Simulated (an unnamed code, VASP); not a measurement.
**TaAgS3 in two plane-wave programs**

Aim: how closely do two programs agree when they are given the same cell, functional and k mesh? The cell is generated by rule, not measured, and may not be a known phase. The cell is taken from a series of runs on this material, whose earlier steps may have relaxed, scaled, displaced or heated it; both programs get it as it stands.

Method: plane waves, with VASP 6.6.1 beside it; PBE, in the unnamed code.

**1. The starting structure**

The structure is cubic, space group Pm-3m (No. 221). Conventional cell: a = 4.812 Å, b = 4.812 Å, c = 4.812 Å, α = 90.00°, β = 90.00°, γ = 90.00°. Nearest to Ag lie 12 S at 3.40 Å. Ta has 6 S at 2.41 Å nearest. Nearest to S lie 2 Ta at 2.41 Å. Farther neighbours and most contacts between anions are not listed.

**2. The unnamed code: relaxation of cell and atoms, PBE, pair 1**

The unnamed code runs on its default PAW (the set named soft_2) files.

The relaxed volume is the usual yardstick between codes: in a stiff, nearly cubic crystal its relative difference is about their pressure difference at one cell divided by the bulk modulus.

input.yaml reads:

```yaml
crystal:
  lattice:
    - [4.8121096337, 0.0, 0.0]
    - [0.0, 4.8121096337, 0.0]
    - [0.0, 0.0, 4.8121096337]
  atoms:
    - { symbol: Ag, position: [0.0, 0.0, 0.0] }
    - { symbol: Ta, position: [0.5, 0.5, 0.5] }
    - { symbol: S, position: [0.5, 0.5, 0.0] }
    - { symbol: S, position: [0.5, 0.0, 0.5] }
    - { symbol: S, position: [0.0, 0.5, 0.5] }
kpoints:
  mp_grid: { grid: [8, 8, 8] }
hamiltonian:
  xc: pbe
scf:
  occupations: { method: methfessel_paxton, width: 0.2 }
output:
  forces: true
  stress: true
  eigenvalues: true
relax:
  adjacent_minimum: "off"
  f_tol: 0.001
  max_steps: 60
  cell: { stress_tol: 0.01 }
```

Run with:

```bash
dft run input.yaml --threads 8 --pin off --max-ram 14336MiB --backend cpu --events-out ev --progress --plain --runs-dir out
```

Numbers of over 12 decimals in the logs are rounded to 6 here.

The log of the run:

```text
Engine: dft, aarch64-unknown-linux-gnu
Pseudopotentials: kind: paw
Pseudopotential: Ag, paw, valence charge 19, recommended cutoff 420 eV (normal), Ag.paw
Pseudopotential: Ta, paw, valence charge 13, recommended cutoff 420 eV (normal), Ta.paw
Pseudopotential: S, paw, valence charge 6, recommended cutoff 420 eV (normal), S.paw
Functional definition: PBE
  parameter kappa = 0.804
  parameter beta = 0.066725
  exchange = pbe_x(kappa = kappa, mu = beta*pi^2/3)
  correlation = pbe_c(beta = beta)
Crystal: 5 atoms, lattice volume = 111.431 Å³
Basis set: ecut = 420 eV, 2109 PW (Γ), exchange–correlation on 72×72×72 points (8 copies of the dense FFT grid, shifted against one another)
Bands: 30, of which v1, the nominal top of the filled ones, is band 25 counted from 1 (24 counted from 0)
Symmetry: 48 space group operations
Space group: Pm-3m (ITA 221), of the structure as read, at distance tolerance 4.8e-5 Å
k-points: 35 of 512
Non-local potential: Ag, projectors of the file, l = 0: 3, l = 1: 2, l = 2: 2, l = 3: 1
Non-local potential: Ta, projectors of the file, l = 0: 3, l = 1: 2, l = 2: 2, l = 3: 1
Non-local potential: S, projectors of the file, l = 0: 2, l = 1: 2, l = 2: 2
PAW form: soft (Blöchl's): semilocal exchange-correlation on the pseudo side does not see the compensation charge
PAW one-centre angular grid: Ag, 590 points (default); XC on 64 Gauss nodes
PAW one-centre angular grid: Ta, 590 points (default); XC on 64 Gauss nodes
PAW one-centre angular grid: S, 110 points (default); XC on 64 Gauss nodes
Initial density: superposition of atomic densities (neutral atoms: chi_scale 0, normalization atom), corrected by the library's trained network
Initial wavefunctions: pseudopotential atomic-orbital guess
Functional: x = pbe(κ = 0.804, μ = 0.219515), c = pbe(β = 0.066725)
SCF iter   1: F=—  HF=-20230.230779 eV  |F-HF|=—  |Δ(HF+E_count)|=         —  Δρ=3.86e-3  dr2=1.98e-2  ethr=1.77e-3  ⟨swp⟩=5.1  Hψ=4045  notcnv=0
preconditioner: auto → Kerker (q_TF=auto, 2.387 Å⁻¹)  [metal: Δε(μ)=0.123 eV  Ē_g=6.762 eV  σ=0.200 eV  W_gap=0.47  n_scr=26 (ndim 8)  ℏωp=20.5 eV  f_vac=0.005  D(μ)=1.38/eV (n_scr^D=6)]
SCF iter   2: F=—  HF=-20230.229309 eV  |F-HF|=—  |Δ(HF+E_count)|=   1.47e-3  S|Δr|=    0.00e0  Δρ=2.10e-3  dr2=8.77e-3  ethr=3.96e-5  ⟨swp⟩=1.8  Hψ=1455  notcnv=0
SCF iter   3: F=—  HF=-20230.227103 eV  |F-HF|=—  |Δ(HF+E_count)|=   2.21e-3  S|Δr|=    0.00e0  Δρ=5.22e-4  dr2=1.08e-3  ethr=1.75e-5  ⟨swp⟩=2.3  Hψ=1441  notcnv=0
SCF iter   4: F=—  HF=-20230.226838 eV  |F-HF|=—  |Δ(HF+E_count)|=   2.65e-4  S|Δr|=    0.00e0  Δρ=1.95e-4  dr2=4.78e-5  ethr=2.16e-6  ⟨swp⟩=2.0  Hψ=1466  notcnv=0
SCF iter   5: F=—  HF=-20230.226990 eV  |F-HF|=—  |Δ(HF+E_count)|=   1.52e-4  S|Δr|=    0.00e0  Δρ=7.23e-5  dr2=4.92e-6  ethr=9.56e-8  ⟨swp⟩=2.2  Hψ=1670  notcnv=0
SCF iter   6: F=—  HF=-20230.226991 eV  |F-HF|=—  |Δ(HF+E_count)|=   3.24e-7  S|Δr|=    0.00e0  Δρ=2.11e-5  dr2=3.16e-7  ethr=9.85e-9  ⟨swp⟩=2.0  Hψ=1833  notcnv=0
SCF iter   7: F=-20230.226991 eV  HF=-20230.226991 eV  |F-HF|=3.22e-8  |Δ(HF+E_count)|=   1.05e-7  S|Δr|=    0.00e0  Δρ=5.35e-6  dr2=2.72e-8  ethr=2.00e-10  ⟨swp⟩=6.1  Hψ=4091  notcnv=0
SCF 1 converged in 7 iterations: F = -20230.226991 eV  dr2 = 2.72e-8
  greatest PAW one-centre occupation: 1.000 electrons in one spin orbital (limit 2), on the Ag atom at site 0 (counted from 0), in its partial waves of l = 0
relax step   1: F+E_penalty+E_count = -20230.22699088 eV  Δ(F+E_penalty+E_count) = +0.000e0 eV  max|allowed force component| = 2.706e-29 eV/Å  Δτ_max = 0.0000 Å  P = -0.022 GPa  Ω = 111.431 Å³  (7 SCF iters, dr2 threshold 1.00e-7 eV, accepted)
[...]
relax step   2: F+E_penalty+E_count = -20230.22699886 eV  Δ(F+E_penalty+E_count) = -7.984e-6 eV  max|allowed force component| = 1.117e-28 eV/Å  Δτ_max = 0.0000 Å  P = +0.004 GPa  Ω = 111.398 Å³  energy of the carried Pulay correction = +6.042e-6 eV  (5 SCF iters, dr2 threshold 1.26e-9 eV, accepted)
[...]
relax step   3: F+E_penalty+E_count = -20230.22699241 eV  Δ(F+E_penalty+E_count) = +6.455e-6 eV  max|allowed force component| = 8.057e-29 eV/Å  Δτ_max = 0.0000 Å  P = +0.004 GPa  Ω = 111.398 Å³  stress off target by 3.88e-3 GPa  SCF on the basis re-selected at this cell (its energy is not comparable with the rows above)  (6 SCF iters)
basis re-selected at this cell: Δ(F+E_penalty+E_count) = +6.455e-6 eV, ΔP = -0.000 GPa vs the last step (what re-selecting the basis moved, of the pressure what is left beyond the Pulay correction that the steps carried, after the strain that the cell walked since its last selection, with what the two solves' SCF thresholds leave and, on support functions, any second-order correction that the steps lacked; it is no m [...]
SCF converged after 6 iterations
Stability not checked: this state was not tested for a lower state beside it, because cold or Methfessel-Paxton smearing, or corrected tetrahedra, fill the levels in a way that the test cannot read (fill_not_monotonic; see scf.lower_state_search)
Free energy (F): -20230.226992 eV
Harris-Foulkes:  -20230.226992 eV  (|F-HF|=7.28e-12)
Internal energy: -20230.232866 eV  (E = F + TS)
E sigma→0 (E₀):  -20230.228461 eV
Entropy (-TS):   0.005874 eV (1.175 meV/atom)
Fermi energy:    8.216284 eV
Step filling:    the computed levels leave a gap of 0.1150 eV = 0.6 smearing widths at the electron count; against every level under it full and every level over it empty, smearing changes F+E_penalty+E_count by +4.171 meV and its σ→0 estimate by +2.702 meV
--- Per-component energies (eV) ---
  E_band       = -610.306354
  E_kinetic    = 1211.642157
  E_local      = -4592.372519  (includes V_loc(G=0)·N_el)
  E_nonlocal   = 183.849410
  E_hartree    = 1913.650619
  E_xc         = -690.491444
  E_vxc        = -695.400566  (∫ρ·V_xc dr)
  E_paw        = -14103.400507  (= ΣΔE_a)
  E_vpaw       = -545.326553  (= ΣTr[D̂ρ^β])
  E_aug_tail   = 0.000458  (compensation charges beyond the density's cutoff)
  E_ewald      = -4153.111040
  E_smearing   = 0.005874  (= −TS)
  E_closure    = -0.000000  (closes the sum)
  Σ components = -20230.226992   (vs F -20230.226992, Δ=0.00e0)
--- Forces (eV/Å), atoms counted from 1 ---
  atom   1  Ag     0.00000000     0.00000000    -0.00000000
  atom   2  Ta    -0.00000000     0.00000000     0.00000000
  atom   3  S      0.00000000     0.00000000     0.00000000
  atom   4  S     -0.00000000     0.00000000     0.00000000
  atom   5  S      0.00000000     0.00000000     0.00000000
  max |Σ_I F_I| component: 1.44e-28 eV/Å
--- Stress (GPa, compression-positive) ---
        0.003883      -0.000000       0.000000
       -0.000000       0.003883       0.000000
        0.000000       0.000000       0.003883
  P = ⅓ Tr σ = 0.0039 GPa (0.039 kbar)
--- Band table (eV; the first three rows and the last of 35) ---
  k-point 0: bands = [... 21 lower, 6.8992, 7.4141, 7.4141, 7.4141, 7.6673, 7.6673, 7.6673, 8.3374, ... 1 higher]
  k-point 1: bands = [... 21 lower, 6.7573, 6.9044, 7.2635, 7.2635, 7.6652, 8.3870, 8.3870, 8.6772, ... 1 higher]
  k-point 2: bands = [... 21 lower, 5.9583, 6.9157, 7.3327, 7.3327, 7.6602, 9.3381, 9.3381, 9.4120, ... 1 higher]
  k-point 34: bands = [... 21 lower, 5.0174, 8.2501, 8.2501, 8.2501, 8.3413, 10.9003, 10.9003, 10.9003, ... 1 higher]
--- Relaxed structure (2 steps of the walk, 2 accepted, 1 SCFs on fresh bases) ---
  F+E_penalty+E_count = -20230.22699241 eV   max|allowed force component| = 8.057e-29 eV/Å   (the final SCF, on the basis selected at the relaxed cell)
  cell:  # Å, volume = 111.3979 Å³
    - [4.811631, 0.0, 0.0]
    - [0, 4.811631, 0.0]
    - [0.0, 0.0, 4.811631]
  atoms:
    - { symbol: Ag, position: [0, 0, 0] }
    - { symbol: Ta, position: [0.500000, 0.500000, 0.500000] }
    - { symbol: S, position: [0.500000, 0.500000, 0] }
    - { symbol: S, position: [0.500000, 0, 0.500000] }
    - { symbol: S, position: [0, 0.500000, 0.500000] }
```

Wall time 5.7 s (8 threads of Arm Neoverse N1, shared host); peak memory 0.58 GiB.

Reading the cycles: dr2 is the Hartree energy of the density residual (eV), the measure of convergence; HF is the Harris–Foulkes estimate of the energy, which meets the free energy F at convergence.

**3. VASP: relaxation of cell and atoms, PBE, pair 1**

The same cell, functional, mesh and smearing now go to VASP, with its own data sets.

Lines of VASP's logs that name or quote its potential files are left out.

INCAR reads:

```
SYSTEM = TaAgS3
PREC = Accurate
ENCUT = 500
EDIFF = 1E-07
NELM = 120
ISMEAR = 1
SIGMA = 0.2
LREAL = .FALSE.
ALGO = Normal
GGA = PE
NBANDS = 26
LASPH = .TRUE.
LORBIT = 11
LWAVE = .FALSE.
LCHARG = .FALSE.
ISIF = 3
IBRION = 2
NSW = 80
EDIFFG = -0.005
GGA_COMPAT = .FALSE.
NELMIN = 4
KPAR = 2
```

POSCAR reads:

```
TaAgS3
1.0
    4.8121100000      0.0000000000      0.0000000000
    0.0000000000      4.8121100000      0.0000000000
    0.0000000000      0.0000000000      4.8121100000
Ag Ta S
1 1 3
Direct
    0.0000000000      0.0000000000      0.0000000000
    0.5000000000      0.5000000000      0.5000000000
    0.5000000000      0.5000000000      0.0000000000
    0.5000000000      0.0000000000      0.5000000000
    0.0000000000      0.5000000000      0.5000000000
```

KPOINTS reads:

```
Automatic mesh
0
Gamma
8 8 8
0 0 0
```

Potentials, in the order of the species: Ag, Ta_pv and S (PBE family, release 64).

Run with:

```bash
mpirun -np 2 vasp_std
```

The log of the run:

```text
[banner, memory and clock lines left out]
running    2 mpi-ranks, on    1 nodes
 distrk:  each k-point on    1 cores,    2 groups
 distr:  one band on    1 cores,    1 groups

 POSCAR found type information on POSCAR AgTaS
 POSCAR found :  3 types and       5 ions
 LDA part: xc-table for (Slater+PW92), standard interpolation
 POSCAR, INCAR and KPOINTS ok, starting setup
 FFT: planning ... GRIDC
 FFT: planning ... GRID_SOFT
 FFT: planning ... GRID
 WAVECAR not read
 entering main loop
       N       E                     dE             d eps       ncg     rms          rms(c)
DAV:   1     0.268239848752E+03    0.26824E+03   -0.19139E+04  1852   0.135E+03
DAV:   2    -0.151229302633E+02   -0.28336E+03   -0.27681E+03  2174   0.314E+02
DAV:   3    -0.310226378817E+02   -0.15900E+02   -0.15711E+02  2258   0.713E+01
DAV:   4    -0.312875784398E+02   -0.26494E+00   -0.26384E+00  2218   0.101E+01
DAV:   5    -0.312927779766E+02   -0.51995E-02   -0.51955E-02  2224   0.143E+00    0.194E+01
DAV:   6    -0.283065039915E+02    0.29863E+01   -0.98060E+00  1960   0.211E+01    0.978E+00
DAV:   7    -0.281646129196E+02    0.14189E+00   -0.13931E+00  1964   0.670E+00    0.659E+00
DAV:   8    -0.280930064350E+02    0.71606E-01   -0.41195E-01  2180   0.403E+00    0.746E-01
DAV:   9    -0.280839191054E+02    0.90873E-02   -0.76313E-02  1984   0.154E+00    0.298E-01
DAV:  10    -0.280835739857E+02    0.34512E-03   -0.39143E-03  1932   0.370E-01    0.151E-01
DAV:  11    -0.280836633443E+02   -0.89359E-04   -0.51641E-04  2116   0.132E-01    0.814E-02
DAV:  12    -0.280836965243E+02   -0.33180E-04   -0.28702E-04  2022   0.987E-02    0.333E-02
DAV:  13    -0.280836833089E+02    0.13215E-04   -0.70303E-05  1936   0.456E-02    0.410E-03
DAV:  14    -0.280836828784E+02    0.43052E-06   -0.27701E-06  2060   0.101E-02    0.462E-03
DAV:  15    -0.280836828000E+02    0.78378E-07   -0.10563E-07  1548   0.196E-03
   1 F= -.28083683E+02 E0= -.28085671E+02  d E =-.280837E+02
 curvature:   0.00 expect dE= 0.000E+00 dE for cont linesearch  0.000E+00
 trial: gam= 0.00000 g(F)=  0.000E+00 g(S)=  0.225E-04 ort = 0.000E+00 (trialstep = 0.100E+01)
 search vector abs. value=  0.225E-04
 bond charge predicted
       N       E                     dE             d eps       ncg     rms          rms(c)
DAV:   1    -0.280838503940E+02   -0.16752E-03   -0.40496E-03  1918   0.532E-01    0.105E-01
DAV:   2    -0.280837043416E+02    0.14605E-03   -0.39809E-04  1896   0.185E-01    0.379E-02
DAV:   3    -0.280836857959E+02    0.18546E-04   -0.63040E-05  1934   0.449E-02    0.186E-02
DAV:   4    -0.280836858234E+02   -0.27537E-07   -0.54498E-06  2110   0.201E-02    0.995E-03
DAV:   5    -0.280836863516E+02   -0.52817E-06   -0.13269E-06  1970   0.578E-03    0.676E-03
DAV:   6    -0.280836875107E+02   -0.11590E-05   -0.41447E-07  1902   0.672E-03    0.160E-03
DAV:   7    -0.280836876263E+02   -0.11562E-06   -0.72572E-08   958   0.269E-03    0.343E-04
DAV:   8    -0.280836875325E+02    0.93817E-07   -0.10254E-08   946   0.840E-04
   2 F= -.28083688E+02 E0= -.28085673E+02  d E =-.473247E-05
 trial-energy change:   -0.000005  1 .order   -0.000003   -0.000023    0.000017
 step:   0.6387(harm=  0.5711)  dis= 0.00000  next Energy=   -28.083691 (dE=-0.770E-05)
 reached required accuracy - stopping structural energy minimisation
```

Parts of OUTCAR (step 3):

```text
ion  position               nearest neighbor table
   1  0.000  0.000  0.000-
   2  0.500  0.500  0.500-   3 2.41   4 2.41   5 2.41   3 2.41   4 2.41   5 2.41
   3  0.500  0.500  0.000-   2 2.41   2 2.41
   4  0.500  0.000  0.500-   2 2.41   2 2.41
   5  0.000  0.500  0.500-   2 2.41   2 2.41

  LATTYP: Found a simple cubic cell.
 ALAT       =     4.8121100000

 Subroutine GETGRP returns: Found 48 space group operations
 (whereof 48 operations were pure point group operations)

The static configuration has the point symmetry O_h .

 Found     35 irreducible k-points:

   k-points           NKPTS =     35   k-points in BZ     NKDIM =     35   number of bands    NBANDS=     26

   dimension x,y,z NGX =    36 NGY =   36 NGZ =   36
   dimension x,y,z NGXF=    72 NGYF=   72 NGZF=   72

   ENCUT  =  500.0 eV  36.75 Ry    6.06 a.u.   8.77  8.77  8.77*2*pi/ulx,y,z

   NELECT =      40.0000    total number of electrons

 k-points in reciprocal lattice and weights: Automatic mesh
   0.00000000  0.00000000  0.00000000       0.002
   0.12500000  0.00000000  0.00000000       0.012
   0.25000000  0.00000000  0.00000000       0.012
   0.37500000  0.00000000  0.00000000       0.012
   0.50000000  0.00000000  0.00000000       0.006
   0.12500000  0.12500000  0.00000000       0.023
   0.25000000  0.12500000  0.00000000       0.047
   0.37500000  0.12500000  0.00000000       0.047
   0.50000000  0.12500000  0.00000000       0.023
[...]
0.50000000  0.50000000  0.37500000       0.012
   0.50000000  0.50000000  0.50000000       0.002

 average (electrostatic) potential at core
       1 -74.0040       2 -40.0011       3 -87.1517       4 -87.1517       5 -87.1517

 E-fermi :   4.0554

 k-point     1 :       0.0000    0.0000    0.0000
  band No.  band energies     occupation
    ...
     19       3.2647      2.00000
     20       3.2647      2.00000
     21       3.5063      2.00072
     22       3.5063      2.00072
     23       3.5063      2.00072
     24       4.1769      0.15288
     25       6.0029     -0.00000
     26       6.0029     -0.00000

 k-point     2 :       0.1250    0.0000    0.0000
  band No.  band energies     occupation
    ...
     17       2.6031      2.00000
     18       2.7415      2.00000
     19       3.1097      2.00000
     20       3.1097      2.00000
     21       3.5041      2.00068
     22       4.2285     -0.01005
     23       4.2285     -0.01006
     24       4.5169     -0.00524
     25       6.0035     -0.00000
     26       6.5334     -0.00000

 k-point     3 :       0.2500    0.0000    0.0000
  band No.  band energies     occupation
    ...
     17       1.8007      2.00000
     18       2.7535      2.00000
     19       3.1779      2.00000
     20       3.1779      2.00000
     21       3.4990      2.00060
     22       5.1791     -0.00000
     23       5.1791     -0.00000
     24       5.2518     -0.00000
     25       6.0048     -0.00000
     26       7.0355     -0.00000

  Total        0.0209618      0.0209618      0.0209618     -0.0000000      0.0000000      0.0000000
  in kB        0.3016358      0.3016358      0.3016358     -0.0000000      0.0000000      0.0000000
  external PRESSURE =       0.3016358 kB  Pullay stress =       0.0000000 kB

  energy-cutoff  :      500.00
  volume of cell :      111.34
      direct lattice vectors                 reciprocal lattice vectors
     4.810814322  0.000000000 -0.000000000     0.207865017 -0.000000000  0.000000000
     0.000000000  4.810814322  0.000000000    -0.000000000  0.207865017 -0.000000000
    -0.000000000  0.000000000  4.810814322     0.000000000 -0.000000000  0.207865017

 POSITION                                       TOTAL-FORCE (eV/Angst)
 -----------------------------------------------------------------------------------
      0.00000      0.00000      0.00000        -0.000000     -0.000000      0.000000
      2.40541      2.40541      2.40541         0.000000      0.000000      0.000000
      2.40541      2.40541     -0.00000        -0.000000     -0.000000      0.000000
      2.40541      0.00000      2.40541        -0.000000     -0.000000      0.000000
      0.00000      2.40541      2.40541         0.000000     -0.000000      0.000000
 -----------------------------------------------------------------------------------
    total drift:                                0.000000      0.000000      0.000000

  FREE ENERGIE OF THE ION-ELECTRON SYSTEM (eV)
  ---------------------------------------------------
  free  energy   TOTEN  =       -28.0836875325 eV

  energy  without entropy=      -28.0896448991  energy(sigma->0) =      -28.08567332

 reached required accuracy - stopping structural energy minimisation

 total charge
# of ion       s       p       d       tot
------------------------------------------
    1        0.121   0.057   9.377   9.556
    2        0.310   6.221   2.199   8.730
    3        1.340   2.412   0.000   3.752
    4        1.340   2.412   0.000   3.752
    5        1.340   2.412   0.000   3.752
--------------------------------------------------
tot          4.451  13.514  11.576  29.541

[... 3 further parts left out ...]
```

CONTCAR:

```
TaAgS3
   1.00000000000000
     4.8108143218111623    0.0000000000000000   -0.0000000000000000
     0.0000000000000000    4.8108143218111623    0.0000000000000000
    -0.0000000000000000    0.0000000000000000    4.8108143218111623
  Ag              Ta              S
     1     1     3
Direct
     0.0000000000000000    0.0000000000000000    0.0000000000000000
     0.5000000000000000    0.5000000000000000    0.5000000000000000
     0.5000000000000000    0.5000000000000000    0.0000000000000000
     0.5000000000000000    0.0000000000000000    0.5000000000000000
     0.0000000000000000    0.5000000000000000    0.5000000000000000
```

The run keeps the 48 symmetry operations of its start, so it cannot find a distortion of lower symmetry.

**4. Differences**

Known differences besides the potentials themselves: the data sets hold 50 valence electrons in the unnamed code (on its default PAW (the set named soft_2) files) and 40 in VASP; the cutoff is 420 eV in the unnamed code and 500 eV in VASP; the unnamed code adds a Pulay correction to the stress that steers its cell, VASP none. Total energies have different zeros and are not compared.

Both answers:

| quantity | unnamed code | VASP | difference |
| --- | --- | --- | --- |
| volume (Å³) | 111.40 | 111.34 | +0.05 % |
| edge a after relaxation, in the typed setting (Å) | 4.812 | 4.811 | +0.02 % |

(Part 1 of 2 ends here.)

[Lines on the potential files, build, host, timing and source positions are cut from VASP's logs without a mark.]

[Logs are printed without paths, hosts, clocks, repeated set-up lines and the standing remarks that a program may print on its own settings, such as how far it seeks lower states.]

[Hosts, paths, dates, database ids (printed as entryN), source tags and the programs' standing remarks are cut or masked in the printed files.]

[VASP runs that did not converge can be left out without a line of their own.]
